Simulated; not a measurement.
The elements of this relaxed trial crystal are hidden behind letters.

```
lattice vectors (Å)
   4.7007    0.0000    0.0000
  -2.3503    4.0709    0.0000
   0.0000    0.0000    4.3515
fractional positions
X 0.0000 0.0000 0.0000
Z 0.3314 0.0000 0.5000
Z 0.6667 0.3333 0.0000
Z 0.3333 0.6667 0.0000
Z 0.0000 0.3314 0.5000
Z 0.6686 0.6686 0.5000
```

These are results of an electronic-structure code, DFT PBE, scalar-relativistic, plane waves, PAW, not measurements. Settings of the last relaxation (6-atom cell): 420 eV, 12×12×8 k points, Gaussian smearing of 0.10 eV, no spin polarisation.

```
Space group                                : P-62m (No. 189)
Conventional cell                          : a = 4.701 Å, c = 4.352 Å
Volume per atom                            : 13.88 Å³
Density                                    : 10.62 g/cm³
Energy over the elements                   : −0.05 eV/atom
Gap on the 12×12×8 mesh of the 6-atom cell : 0 eV (a metal)
```

Energies are uncorrected and count from the elements' standard states at the same level.

**Question.** X is a p-block element of period 3 and Z is a d-block element of period 5. Which elements are they?

**Answer.** X = Al, Z = Ru, so the formula is AlRu5. Density times volume gives a mean mass of 10.62 × 13.88/1.6605 = 88.8 u per atom, and this set has 88.7 u. Al is surrounded by 12 Ru at 2.68–2.71 Å; Ru on a site of symmetry m2m is surrounded by 2 Al at 2.68 Å and 10 Ru at 2.68–2.72 Å; Ru on a site of symmetry -6 is surrounded by 9 Ru at 2.68–2.71 Å and 3 Al at 2.71 Å. Other sets within the hints have nearly the same mass, so mass alone doesn't settle it; this one was computed.

A structure relaxed within its symmetry needn't be a true minimum. Another cell of the same search, in P-6m2, lies 66 meV/atom lower, so this cell isn't the stable form at this level.

Wall times with 6 atoms in the input, where recorded: PBE single point, 16 s; PBE cell relaxation (4 runs), 9.7 to 67 s each. They ran on one thread of Intel Xeon 6975P-C (Granite Rapids). Launch command: `dft run input.yaml --threads 1 --pin off --max-ram 2560MiB --backend cpu --events-out ev --progress --plain --runs-dir out`. Each time covers all that its run computed. The hosts were shared with other jobs. The program was a development build.
